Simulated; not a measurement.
input.yaml

```yaml
crystal:
  lattice:
    - [0.0, 2.8155569192, 2.8155569192]
    - [2.8155569192, 0.0, 2.8155569192]
    - [2.8155569192, 2.8155569192, 0.0]
  atoms:
    - { symbol: Li, position: [0.125, 0.125, 0.125] }
    - { symbol: Li, position: [0.875, 0.875, 0.875] }
hamiltonian:
  xc: lda
  pseudopotentials:
    kind: paw
    paw:
      Li: "pseudopotentials/Li.paw"
basis:
  ecutwfc: 420
  fft_grid_basis: typed
kpoints:
  mp_grid: { grid: [11, 11, 11], shift: [0, 0, 0] }
magnetization:
  spin_polarized: false
scf:
  occupations: { method: fermi_dirac, width: 0.1 }
  lower_state_search: "off"
output:
  stress: true
  write_density: true
  write_potential: true
  elf: true
  volumetric_format: npy
```

Output

```
Warning: the record states the generating functional pbe (its physics header spells it `PBE`), which answers neither for hamiltonian.xc's functional nor for the lda family's — results may be inconsistent (PPs are generated against a specific XC)
Engine: dft, aarch64-unknown-linux-gnu
Pseudopotentials: kind: paw
Pseudopotential: Li, paw, valence charge 3, recommended cutoff 420 eV (normal) 
Functional definition: SPW92
  exchange = slater_x
  correlation = pw_c
Crystal: 2 atoms, lattice volume = 44.640 Å³
Basis set: ecut = 420 eV, 893 PW (Γ)
Bands: 7, of which v1, the nominal top of the filled ones, is band 3 counted from 1 (2 counted from 0)
Symmetry: 48 space group operations
Space group: Fd-3m (ITA 227), of the structure as read, at distance tolerance 3.5e-5 Å
k-points: 56 of 1331
Non-local potential: Li, projectors of the file, l = 0: 3, l = 1: 2, l = 2: 1
PAW form: soft (Blöchl's): semilocal exchange-correlation on the pseudo side does not see the compensation charge
PAW one-centre angular grid: Li, 110 points (default); XC on 64 Gauss nodes
Initial density: superposition of atomic densities (neutral atoms: chi_scale 0, normalization atom), corrected by the library's trained network
Initial wavefunctions: pseudopotential atomic-orbital guess
Functional: x = slater, c = lda
SCF iter   1: F=—  HF=-402.256037 eV  |F-HF|=—  |Δ(HF+E_count)|=         —  Δρ=4.98e-3  dr2=3.10e-3  ethr=1.77e-3  ⟨swp⟩=3.4  Hψ=2726  notcnv=0
SCF iter   2: F=—  HF=-402.246193 eV  |F-HF|=—  |Δ(HF+E_count)|=   9.84e-3  Δρ=2.19e-3  dr2=6.43e-4  ethr=5.16e-5  ⟨swp⟩=2.0  Hψ=1005  notcnv=0
SCF iter   3: F=—  HF=-402.244409 eV  |F-HF|=—  |Δ(HF+E_count)|=   1.78e-3  Δρ=1.32e-4  dr2=3.29e-6  ethr=1.07e-5  ⟨swp⟩=2.0  Hψ=561  notcnv=0
SCF iter   4: F=—  HF=-402.244412 eV  |F-HF|=—  |Δ(HF+E_count)|=   3.14e-6  Δρ=7.32e-6  dr2=1.10e-8  ethr=5.49e-8  ⟨swp⟩=2.0  Hψ=453  notcnv=0
iter 5 did not close the SCF: its close was put off for the readings that it lacked (scf_convergence_deferred on its scf_iter line)
SCF iter   5: F=-402.244412 eV  HF=-402.244412 eV  |F-HF|=1.74e-10  |Δ(HF+E_count)|=   2.45e-8  Δρ=6.47e-7  dr2=7.87e-11  ethr=1.83e-10  ⟨swp⟩=2.1  Hψ=477  notcnv=0
SCF iter   6: F=-402.244412 eV  HF=-402.244412 eV  |F-HF|=3.98e-13  |Δ(HF+E_count)|=  1.86e-10  Δρ=1.70e-8  dr2=9.23e-14  ethr=1.31e-12  ⟨swp⟩=3.0  Hψ=1357  notcnv=0
SCF 1 converged in 6 iterations: F = -402.244412 eV  dr2 = 9.23e-14
SCF converged after 6 iterations
Free energy (F): -402.244412 eV
Harris-Foulkes:  -402.244412 eV  (|F-HF|=3.98e-13)
Internal energy: -402.221745 eV  (E = F + TS)
E sigma→0 (E₀):  -402.233079 eV
Entropy (-TS):   -0.022666 eV (-11.333 meV/atom)
Fermi energy:    0.881669 eV
--- Per-component energies (eV) ---
  E_band       = -185.032669
  E_kinetic    = 42.202928
  E_local      = -282.806141  (includes V_loc(G=0)·N_el)
  E_nonlocal   = -66.130633
  E_hartree    = 84.814779
  E_xc         = -19.388320
  E_vxc        = -25.263892  (∫ρ·V_xc dr)
  E_paw        = -36.940347  (= ΣΔE_a)
  E_vpaw       = -22.664501  (= ΣTr[D̂ρ^β])
  E_aug_tail   = 0.000012  (compensation charges beyond the density's cutoff)
  E_ewald      = -123.974023
  E_smearing   = -0.022666  (= −TS)
  E_closure    = -0.000000  (closes the sum)
  Σ components = -402.244412   (vs F -402.244412, Δ=0.00e0)
--- Stress (GPa, compression-positive) ---
        0.269393      -0.000000       0.000000
       -0.000000       0.269393       0.000000
        0.000000       0.000000       0.269393
  P = ⅓ Tr σ = 0.2694 GPa (2.694 kbar)
--- Band table (eV; the first three rows and the last of 56) ---
  k-point 0: bands = ["-45.9862", "-45.8559", "-2.6938", "6.7825", "6.7825", "6.7825", "8.0207"]
  k-point 1: bands = ["-45.9842", "-45.8579", "-2.6072", "5.8069", "6.4737", "6.4737", "8.4114"]
  k-point 2: bands = ["-45.9784", "-45.8634", "-2.3485", "4.3989", "6.0096", "6.0096", "8.9448"]
  k-point 55: bands = ["-45.9265", "-45.9144", "0.9968", "1.5648", "1.9919", "2.6315", "8.6645"]
```

The run behind this (2 atoms in its input) took 0.8 s on 2 threads of Arm Neoverse V1. The host was shared with other jobs. The program was a development build.
